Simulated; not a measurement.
# Ti3Ni: a trial structure relaxed

The task: take a trial cell of Ti3Ni to zero force and stress.

Program: an electronic-structure code. Level of theory: DFT PBE, scalar-relativistic, plane waves, PAW. These are calculated values, not measurements.

2 further runs of the same task are left out: 1 that didn't finish, 1 set aside as unsound or not needed.

## 1. Starting point

It takes space group Im-3m (No. 229, cubic). The conventional cell has a = 5.032 Å, b = 5.032 Å, c = 5.032 Å, α = 90.00°, β = 90.00°, γ = 90.00°. Around Ti (site symmetry 4/mmm) lie 4 Ti at 2.52 Å and 2 Ni at 2.52 Å. Around Ni (site symmetry m-3m) lie 6 Ti at 2.52 Å.

Coordinates:

```cif
data_structure
_symmetry_space_group_name_H-M 'Im-3m'
_symmetry_Int_Tables_number 229
_cell_length_a 5.0324
_cell_length_b 5.0324
_cell_length_c 5.0324
_cell_angle_alpha 90.000
_cell_angle_beta 90.000
_cell_angle_gamma 90.000
_cell_volume 127.45
loop_
_atom_site_label
_atom_site_type_symbol
_atom_site_symmetry_multiplicity
_atom_site_Wyckoff_symbol
_atom_site_fract_x
_atom_site_fract_y
_atom_site_fract_z
_atom_site_occupancy
Ti1 Ti 6 b 0.50000 0.00000 0.00000 1
Ni1 Ni 2 a 0.00000 0.00000 0.00000 1
```

A structure generator made this guess: random cell by space group and Wyckoff sites (Im-3m, No. 229). Lengths come from tabulated atomic sizes and are only a guess.

## 2. The guess as it stands, on a coarse mesh

File input.yaml:

```yaml
crystal:
  lattice:
    - [-2.51620926, 2.51620926, 2.51620926]
    - [2.51620926, -2.51620926, 2.51620926]
    - [2.51620926, 2.51620926, -2.51620926]
  atoms:
    - { symbol: Ti, position: [0.0, 0.5, 0.5] }
    - { symbol: Ti, position: [0.5, 0.0, 0.5] }
    - { symbol: Ti, position: [0.5, 0.5, 0.0] }
    - { symbol: Ni, position: [0.0, 0.0, 0.0], spin: 2.0 }
basis:
  ecutwfc: 420
kpoints:
  mp_grid: { grid: [6, 6, 6] }
hamiltonian:
  xc: pbe
scf:
  occupations: { method: gaussian, width: 0.1 }
  lower_state_search: "off"
output:
  forces: true
  stress: true
  eigenvalues: true
  populations: true
magnetization:
  spin_polarized: true
```

Run with:

```
dft run input.yaml --threads 1 --pin off --max-ram 2560MiB --backend cpu --events-out ev --progress --plain --runs-dir out
```

The program printed, cut to the lines that bear on the results:

```text
[...]
SCF converged after 21 iterations
Magnetization: 0.9823 μB (27.4912 up, 26.5088 down)
Absolute magnetization: 0.9908 μB (∫|ρ↑−ρ↓|, with the PAW one-centre terms)
Spin contamination: 0.0079 ħ² per cell (⟨S²⟩ above its minimum at these occupations)
Per-site moments (μB) at R_I (Å): [(0.23698492424248016, 1.03793631975), (0.23698492424247972, 1.03793631975), (0.23698492424248024, 1.03793631975), (0.053752837196048585, 1.03793631975)]
Free energy (F): -13336.811727 eV
[...]
E sigma→0 (E₀):  -13336.797722 eV
Entropy (-TS):   -0.028009 eV (-7.002 meV/atom)
Fermi energy:    13.788322 eV
[...]
--- Forces (eV/Å), atoms counted from 1 ---
  atom   1  Ti    -0.00000000    -0.00000000     0.00000000
  atom   2  Ti     0.00000000    -0.00000000    -0.00000000
  atom   3  Ti     0.00000000    -0.00000000     0.00000000
  atom   4  Ni    -0.00000000     0.00000000    -0.00000000
[...]
--- Stress (GPa, compression-positive) ---
        2.606944       0.000000       0.000000
       -0.000000       2.606944       0.000000
        0.000000       0.000000       2.606944
  P = ⅓ Tr σ = 2.6069 GPa (26.069 kbar)
--- Band table (eV; the first three rows and the last of 32) ---
[...]
--- Löwdin populations: 4 sites ---
  site symbol       q [e]    m [muB]
     0     Ti     11.8784     0.3120
     1     Ti     11.8784     0.3120
     2     Ti     11.8784     0.3120
     3     Ni     17.8010     0.0452
  spilling = 0.010439 (of n_electrons = 54.000000)
```

Wall time 7.8 s (1 thread of Arm Neoverse V2, shared host); peak memory 0.36 GiB.

By site:

| atom | moment in the atom's sphere (μB) | Löwdin electrons |
| --- | --- | --- |
| Ti1 | 0.24 | 11.88 |
| Ti2 | 0.24 | 11.88 |
| Ti3 | 0.24 | 11.88 |
| Ni4 | 0.05 | 17.80 |

The Löwdin counts miss 0.56 of the 54 electrons, which the atomic orbitals do not span, so they are no charges.

From the probe: pressure 2.6 GPa, largest force 0.00 eV/Å, gap on this mesh none (metal). A cheap, loose relaxation comes first.

## 3. A loose first relaxation

Edit input.yaml of step 2 so:

```diff
@@ -26 +26,6 @@
   spin_polarized: true
+relax:
+  adjacent_minimum: "off"
+  f_tol: 0.04
+  max_steps: 70
+  cell: { stress_tol: 0.4 }
```

Run with:

```
dft run input.yaml --threads 1 --pin off --max-ram 2560MiB --backend cpu --events-out ev --progress --plain --runs-dir out
```

The program printed:

```text
Warning: RAYON_NUM_THREADS=1 ignored (pool sized by the plan → 1); use --threads N
Engine: dft, aarch64-unknown-linux-gnu
Pseudopotentials: kind: paw
Pseudopotential: Ti, paw, valence charge 12, recommended cutoff 420 eV (normal), Ti.paw
Pseudopotential: Ni, paw, valence charge 18, recommended cutoff 420 eV (normal), Ni.paw
Functional definition: PBE
  parameter kappa = 0.804
  parameter beta = 0.06672455060314922
  exchange = pbe_x(kappa = kappa, mu = beta*pi^2/3)
  correlation = pbe_c(beta = beta)
Crystal: 4 atoms, lattice volume = 63.724 Å³
Basis set: ecut = 420 eV, 1253 PW (Γ), exchange–correlation on 60×60×60 points (8 copies of the dense FFT grid, shifted against one another)
Bands: 34, of which v1, the nominal top of the filled ones, is band 27 counted from 1 (26 counted from 0)
Symmetry: 48 space group operations
Space group: Im-3m (ITA 229), of the structure as read, at distance tolerance 4.0e-5 Å
Magnetic group: BNS 229.140 (UNI 1642), of the structure as read, at distance tolerance 4.0e-5 Å
k-points: 16 of 216
Non-local potential: Ti, projectors of the file, l = 0: 3, l = 1: 2, l = 2: 3, l = 3: 1
Non-local potential: Ni, projectors of the file, l = 0: 3, l = 1: 2, l = 2: 3, l = 3: 1
PAW form: soft (Blöchl's): semilocal exchange-correlation on the pseudo side does not see the compensation charge
PAW one-centre angular grid: Ti, 590 points (default); XC on 64 Gauss nodes
PAW one-centre angular grid: Ni, 590 points (default); XC on 64 Gauss nodes
Initial density: superposition of atomic densities (chi_scale 0.1, normalization cell)
Starting moments: Σ|m| = 2 μB on 1 of 4 sites
Initial wavefunctions: pseudopotential atomic-orbital guess
Functional: x = pbe(κ = 0.804, μ = 0.2195149727645171), c = pbe(β = 0.06672455060314922)
SCF iter   1: F=—  HF=-13336.840120 eV  |F-HF|=—  |Δ(HF+E_count)|=         —  Δρ=1.39e-1 (↑5.06e-2 ↓1.39e-1)  dr2=6.68e0  dr2_m=4.85e0  M=0.368 μB ∫|m|=0.561 μB  β_m=0.30  ethr=3.10e-3  ⟨swp⟩=3.6  Hψ=3378  notcnv=0
preconditioner: auto → Kerker (q_TF=auto, 2.654 Å⁻¹)  [metal: Δε(μ)=0.013 eV  Ē_g=4.019 eV  σ=0.100 eV  W_gap=0.07  n_scr=18 (ndim 8)  ℏωp=21.8 eV  f_vac=0.000  D(μ)=6.85/eV (n_scr^D=86)]
spin=Collinear: Kerker preconditioning applied to the charge; magnetization (m = ρ↑ − ρ↓) channel mixes plain (no charge-response kernel on spin).
SCF iter   2: F=—  HF=-13336.895181 eV  |F-HF|=—  |Δ(HF+E_count)|=   5.51e-2  Δρ=1.08e-1 (↑1.08e-1 ↓4.52e-2)  dr2=1.08e1  dr2_m=7.13e-1  M=1.220 μB ∫|m|=1.570 μB  β_m=0.30  ethr=3.10e-3  ⟨swp⟩=2.9  Hψ=2467  notcnv=0  defer=32
SCF iter   3: F=—  HF=-13336.401218 eV  |F-HF|=—  |Δ(HF+E_count)|=   4.94e-1  Δρ=9.58e-2 (↑6.06e-2 ↓9.58e-2)  dr2=1.24e0  dr2_m=3.47e0  M=0.648 μB ∫|m|=0.928 μB  β_m=0.30  ethr=3.10e-3  ⟨swp⟩=2.1  Hψ=1847  notcnv=0  defer=39
SCF iter   4: F=—  HF=-13336.358076 eV  |F-HF|=—  |Δ(HF+E_count)|=   4.31e-2  Δρ=7.14e-2 (↑7.14e-2 ↓4.43e-2)  dr2=5.16e-1  dr2_m=1.93e0  M=0.988 μB ∫|m|=1.318 μB  β_m=0.30  ethr=2.30e-3  ⟨swp⟩=2.2  Hψ=1504  notcnv=0  defer=39
SCF iter   5: F=—  HF=-13336.502302 eV  |F-HF|=—  |Δ(HF+E_count)|=   1.44e-1  Δρ=7.63e-2 (↑4.64e-2 ↓7.63e-2)  dr2=5.64e-1  dr2_m=2.19e0  M=0.735 μB ∫|m|=1.020 μB  β_m=0.30  ethr=9.55e-4  ⟨swp⟩=2.2  Hψ=1486  notcnv=0  defer=34
SCF iter   6: F=—  HF=-13336.596847 eV  |F-HF|=—  |Δ(HF+E_count)|=   9.45e-2  Δρ=5.00e-2 (↑3.90e-2 ↓5.00e-2)  dr2=9.31e-2  dr2_m=1.16e0  M=0.774 μB ∫|m|=1.028 μB  β_m=0.30  ethr=9.55e-4  ⟨swp⟩=2.0  Hψ=1316  notcnv=0  defer=35
SCF iter   7: F=—  HF=-13336.665846 eV  |F-HF|=—  |Δ(HF+E_count)|=   6.90e-2  Δρ=4.35e-2 (↑3.01e-2 ↓4.35e-2)  dr2=1.32e-1  dr2_m=7.88e-1  M=0.745 μB ∫|m|=0.969 μB  β_m=0.30  ethr=1.72e-4  ⟨swp⟩=1.3  Hψ=1162  notcnv=0  defer=35
Mixer restart at iter 7: flushing history
spin-set hold released at iteration 7 (the charge has settled, or the pull on large starting moments outlasts its swing): the magnetisation degrees of freedom join the quasi-Newton model from the next iteration; the mixer history was flushed
SCF iter   8: F=—  HF=-13336.713649 eV  |F-HF|=—  |Δ(HF+E_count)|=   4.78e-2  Δρ=3.34e-2 (↑3.34e-2 ↓1.47e-2)  dr2=1.60e-1  dr2_m=3.36e-1  M=0.824 μB ∫|m|=1.022 μB  β_m=0.48  ethr=1.72e-4  ⟨swp⟩=2.0  Hψ=1521  notcnv=0  defer=35
SCF iter   9: F=—  HF=-13336.860655 eV  |F-HF|=—  |Δ(HF+E_count)|=   1.47e-1  Δρ=6.12e-2 (↑4.69e-3 ↓6.12e-2)  dr2=1.96e0  dr2_m=5.68e-1  M=0.578 μB ∫|m|=0.744 μB  β_m=0.20  ethr=1.72e-4  ⟨swp⟩=2.0  Hψ=2290  notcnv=0  defer=35  recentre
SCF iter  10: F=—  HF=-13336.743969 eV  |F-HF|=—  |Δ(HF+E_count)|=   1.17e-1  Δρ=2.21e-2 (↑2.21e-2 ↓1.81e-2)  dr2=5.60e-3  dr2_m=2.36e-1  M=0.795 μB ∫|m|=0.947 μB  β_m=0.48  ethr=1.72e-4  ⟨swp⟩=2.2  Hψ=2197  notcnv=0  defer=35
SCF iter  11: F=—  HF=-13336.798530 eV  |F-HF|=—  |Δ(HF+E_count)|=   5.46e-2  Δρ=7.47e-3 (↑4.45e-3 ↓7.47e-3)  dr2=6.29e-3  dr2_m=2.05e-2  M=0.788 μB ∫|m|=0.855 μB  β_m=0.79  ethr=1.04e-5  ⟨swp⟩=2.0  Hψ=2023  notcnv=0  defer=35
SCF iter  12: F=—  HF=-13336.808233 eV  |F-HF|=—  |Δ(HF+E_count)|=   9.70e-3  Δρ=4.16e-3 (↑4.16e-3 ↓1.88e-3)  dr2=1.40e-2  dr2_m=2.05e-3  M=0.855 μB ∫|m|=0.883 μB  β_m=0.90  ethr=1.04e-5  ⟨swp⟩=2.2  Hψ=1806  notcnv=0  defer=35
SCF iter  13: F=—  HF=-13336.811308 eV  |F-HF|=—  |Δ(HF+E_count)|=   3.07e-3  Δρ=9.39e-4 (↑9.39e-4 ↓9.07e-4)  dr2=4.82e-4  dr2_m=3.94e-4  M=0.902 μB ∫|m|=0.911 μB  β_m=0.90  ethr=1.04e-5  ⟨swp⟩=2.5  Hψ=1741  notcnv=0  defer=35
SCF iter  14: F=—  HF=-13336.811748 eV  |F-HF|=—  |Δ(HF+E_count)|=   4.40e-4  Δρ=1.82e-3 (↑1.82e-3 ↓8.11e-4)  dr2=3.49e-3  dr2_m=2.03e-4  M=0.931 μB ∫|m|=0.937 μB  β_m=0.90  ethr=8.92e-7  ⟨swp⟩=2.0  Hψ=1843  notcnv=0  defer=35
SCF iter  15: F=—  HF=-13336.811678 eV  |F-HF|=—  |Δ(HF+E_count)|=   7.04e-5  Δρ=1.01e-3 (↑3.77e-4 ↓1.01e-3)  dr2=8.82e-4  dr2_m=1.11e-4  M=0.951 μB ∫|m|=0.959 μB  β_m=0.92  ethr=8.92e-7  ⟨swp⟩=2.0  Hψ=1389  notcnv=0  defer=35
SCF iter  16: F=—  HF=-13336.811744 eV  |F-HF|=—  |Δ(HF+E_count)|=   6.68e-5  Δρ=6.77e-4 (↑6.17e-4 ↓6.77e-4)  dr2=8.55e-4  dr2_m=8.00e-6  M=0.986 μB ∫|m|=0.993 μB  β_m=0.96  ethr=8.92e-7  ⟨swp⟩=2.0  Hψ=1442  notcnv=0  defer=35
SCF iter  17: F=—  HF=-13336.811735 eV  |F-HF|=—  |Δ(HF+E_count)|=   9.34e-6  Δρ=3.35e-4 (↑2.51e-4 ↓3.35e-4)  dr2=1.78e-4  dr2_m=2.39e-6  M=0.979 μB ∫|m|=0.987 μB  β_m=0.98  ethr=8.92e-7  ⟨swp⟩=1.1  Hψ=1126  notcnv=0  defer=35
SCF iter  18: F=—  HF=-13336.811727 eV  |F-HF|=—  |Δ(HF+E_count)|=   7.94e-6  Δρ=5.79e-5 (↑3.79e-5 ↓5.79e-5)  dr2=9.49e-7  dr2_m=1.09e-6  M=0.977 μB ∫|m|=0.985 μB  β_m=0.99  ethr=3.29e-7  ⟨swp⟩=1.3  Hψ=1073  notcnv=0  defer=35
SCF iter  19: F=—  HF=-13336.811727 eV  |F-HF|=—  |Δ(HF+E_count)|=   4.93e-7  Δρ=1.41e-5 (↑8.99e-6 ↓1.41e-5)  dr2=1.94e-8  dr2_m=7.50e-8  M=0.981 μB ∫|m|=0.990 μB  β_m=1.00  ethr=1.85e-10  ⟨swp⟩=7.7  Hψ=4453  notcnv=0
iter 20 did not close the SCF: its close was put off for a magnetic moment that had not settled (scf_convergence_deferred on its scf_iter line)
SCF iter  20: F=-13336.811727 eV  HF=-13336.811727 eV  |F-HF|=2.23e-9  |Δ(HF+E_count)|=   7.47e-8  Δρ=2.50e-6 (↑1.24e-6 ↓2.50e-6)  dr2=3.32e-9  dr2_m=1.27e-9  M=0.982 μB ∫|m|=0.991 μB  β_m=1.00  ethr=3.60e-11  ⟨swp⟩=1.9  Hψ=3417  notcnv=0
SCF iter  21: F=-13336.811727 eV  HF=-13336.811727 eV  |F-HF|=1.17e-9  |Δ(HF+E_count)|=   1.34e-9  Δρ=8.04e-7 (↑8.04e-7 ↓7.90e-7)  dr2=1.20e-9  dr2_m=2.72e-12  M=0.982 μB ∫|m|=0.991 μB  ethr=6.16e-12  ⟨swp⟩=1.0  Hψ=2634  notcnv=0
SCF 1 converged in 21 iterations: F = -13336.811727 eV  dr2 = 1.20e-9
relax step   1: F+E_penalty+E_count = -13336.81172660 eV  Δ(F+E_penalty+E_count) = +0.000e0 eV  max|allowed force component| = 1.589e-29 eV/Å  Δτ_max = 0.0000 Å  P = +2.607 GPa  Ω = 63.724 Å³  (21 SCF iters, dr2 threshold 1.00e-7 eV, accepted)
[... 19 lines left out ...]
relax step   2: F+E_penalty+E_count = -13336.82398458 eV  Δ(F+E_penalty+E_count) = -1.226e-2 eV  max|allowed force component| = 1.641e-29 eV/Å  Δτ_max = 0.0000 Å  P = +0.525 GPa  Ω = 65.014 Å³  energy of the carried Pulay correction = -2.251e-4 eV  (10 SCF iters, dr2 threshold 4.00e-7 eV, accepted)
[... 16 lines left out ...]
relax step   3: F+E_penalty+E_count = -13336.82448918 eV  Δ(F+E_penalty+E_count) = -5.046e-4 eV  max|allowed force component| = 1.654e-29 eV/Å  Δτ_max = 0.0000 Å  P = +0.018 GPa  Ω = 65.348 Å³  energy of the carried Pulay correction = -2.825e-4 eV  (8 SCF iters, dr2 threshold 4.00e-7 eV, accepted)
[... 11 lines left out ...]
relax step   4: F+E_penalty+E_count = -13336.82474144 eV  Δ(F+E_penalty+E_count) = -2.523e-4 eV  max|allowed force component| = 1.734e-29 eV/Å  Δτ_max = 0.0000 Å  P = +0.012 GPa  Ω = 65.348 Å³  stress off target by 1.17e-2 GPa  SCF on the basis re-selected at this cell (its energy is not comparable with the rows above)  (6 SCF iters)
basis re-selected at this cell: Δ(F+E_penalty+E_count) = -2.523e-4 eV, ΔP = -0.007 GPa vs the last step (what re-selecting the basis moved, of the pressure what is left beyond the Pulay correction that the steps carried, after the strain that the cell walked since its last selection, with what the two solves' SCF thresholds leave and, on support functions, any second-order correction that the steps lacked; it is no measure of the basis error at this ecutwfc). This SCF's stress stands 1.17e-2 GPa from its target on what of the cell is left free (relax.cell.stress_tol is 4.00e-1 GPa) and its largest allowed force component is 1.73e-29 eV/Å (relax.f_tol is 4.00e-2 eV/Å): within both
SCF converged after 6 iterations
Magnetization: 0.9862 μB (27.4931 up, 26.5069 down)
Absolute magnetization: 0.9942 μB (∫|ρ↑−ρ↓|, with the PAW one-centre terms)
Spin contamination: 0.0082 ħ² per cell (⟨S²⟩ above its minimum at these occupations)
Per-site moments (μB) at R_I (Å): [(0.2382683207930177, 1.0466809908223762), (0.23826832079301735, 1.0466809908223762), (0.2382683207930178, 1.0466809908223762), (0.05723559568128549, 1.0466809908223762)]
Free energy (F): -13336.824741 eV
Harris-Foulkes:  -13336.824741 eV  (|F-HF|=2.00e-11)
Internal energy: -13336.796050 eV  (E = F + TS)
E sigma→0 (E₀):  -13336.810396 eV
Entropy (-TS):   -0.028691 eV (-7.173 meV/atom)
Fermi energy:    13.378853 eV
--- Per-component energies (eV) ---
  E_band       = -831.788821
  E_kinetic    = 1106.514039
  E_local      = -6862.336728  (includes V_loc(G=0)·N_el)
  E_nonlocal   = 666.248450
  E_hartree    = 2889.674660
  E_xc         = -376.892371
  E_vxc        = -474.768081  (∫ρ·V_xc dr)
  E_paw        = -4777.593769  (= ΣΔE_a)
  E_vpaw       = -1046.796205  (= ΣTr[D̂ρ^β])
  E_aug_tail   = 0.000968  (compensation charges beyond the density's cutoff)
  E_ewald      = -5982.411300
  E_smearing   = -0.028691  (= −TS)
  E_closure    = 0.000000  (closes the sum)
  Σ components = -13336.824741   (vs F -13336.824741, Δ=0.00e0)
--- Forces (eV/Å), atoms counted from 1 ---
  atom   1  Ti    -0.00000000    -0.00000000     0.00000000
  atom   2  Ti     0.00000000    -0.00000000     0.00000000
  atom   3  Ti     0.00000000    -0.00000000     0.00000000
  atom   4  Ni    -0.00000000     0.00000000     0.00000000
  max |Σ_I F_I| component: 4.41e-29 eV/Å
--- Stress (GPa, compression-positive) ---
        0.011737       0.000000      -0.000000
        0.000000       0.011737       0.000000
        0.000000       0.000000       0.011737
  P = ⅓ Tr σ = 0.0117 GPa (0.117 kbar)
--- Band table (eV; the first three rows and the last of 32) ---
  k-point 0 ↑: bands = ["-89.6962", "-50.0954", "-50.0954", "-50.0954", "-43.3201", "-43.0390", "-43.0390", "-20.0289", "-20.0289", "-20.0289", "-19.4354", "-19.4354", "-19.4354", "-18.8936", "-18.8936", "-18.8936", "7.0317", "10.0730", "10.0730", "10.0730", "10.9417", "10.9417", "12.2935", "12.2935", "12.5448", "13.1255", "13.1255", "13.1255", "15.9580", "15.9580", "15.9580", "16.9549", "16.9549", "17.0669"]
[... 3 lines left out ...]
--- Relaxed structure (3 steps of the walk, 3 accepted, 1 SCFs on fresh bases) ---
  F+E_penalty+E_count = -13336.82474144 eV   max|allowed force component| = 1.734e-29 eV/Å   (the final SCF, on the basis selected at the relaxed cell)
  cell:  # Å, volume = 65.3478 Å³
    - [-2.5374084625997, 2.5374084625997, 2.5374084625997]
    - [2.5374084625997, -2.5374084625997, 2.5374084625997]
    - [2.5374084625997, 2.5374084625997, -2.5374084625997]
  atoms:
    - { symbol: Ti, position: [1.9181944006734021e-35, 0.5, 0.5] }
    - { symbol: Ti, position: [0.5, 1.1754585724113456e-35, 0.5] }
    - { symbol: Ti, position: [0.5, 0.5, 2.275571377294621e-35] }
    - { symbol: Ni, position: [2.3046991980415956e-37, -3.488193382140956e-37, -2.3046991992638555e-37] }
--- Löwdin populations: 4 sites ---
  site symbol       q [e]    m [muB]
     0     Ti     11.8718     0.3123
     1     Ti     11.8718     0.3123
     2     Ti     11.8718     0.3123
     3     Ni     17.8092     0.0479
  spilling = 0.010655 (of n_electrons = 54.000000)
```

Wall time 19 s (1 thread of Arm Neoverse V2, shared host); peak memory 0.37 GiB.

Relaxation path:

```
step  E - E(step 1) (eV/cell)  largest force component (eV/Å)  pressure (GPa)  volume (Å³)
   1                   0.0000                          0.0000            2.61        63.72
   2                  -0.0123                          0.0000            0.52        65.01
   3                  -0.0128                          0.0000            0.02        65.35
   4                  -0.0130                          0.0000            0.01        65.35
```

Step 1 is the start. Step 4 repeats the geometry before it on a plane-wave basis chosen anew for that cell, so its energy need not be comparable with the rows above.

Lengths and angles in the start's conventional setting:

|  | before | after | change |
| --- | --- | --- | --- |
| a (Å) | 5.032 | 5.075 | +0.8 % |
| b (Å) | 5.032 | 5.075 | +0.8 % |
| c (Å) | 5.032 | 5.075 | +0.8 % |
| volume (Å³/atom) | 15.93 | 16.34 | +2.5 % |
| shortest distance (Å) | 2.516 | 2.537 | +0.8 % |
| space group (0.01 Å) | Im-3m | Im-3m | same |

The run keeps the 48 symmetry operations of the start, so it could not have lowered the symmetry.

By site:

| atom | moment in the atom's sphere (μB) | Löwdin electrons |
| --- | --- | --- |
| Ti1 | 0.24 | 11.87 |
| Ti2 | 0.24 | 11.87 |
| Ti3 | 0.24 | 11.87 |
| Ni4 | 0.06 | 17.81 |

The Löwdin counts miss 0.58 of the 54 electrons, which the atomic orbitals do not span, so they are no charges.

(Part 1 of 2 ends here.)
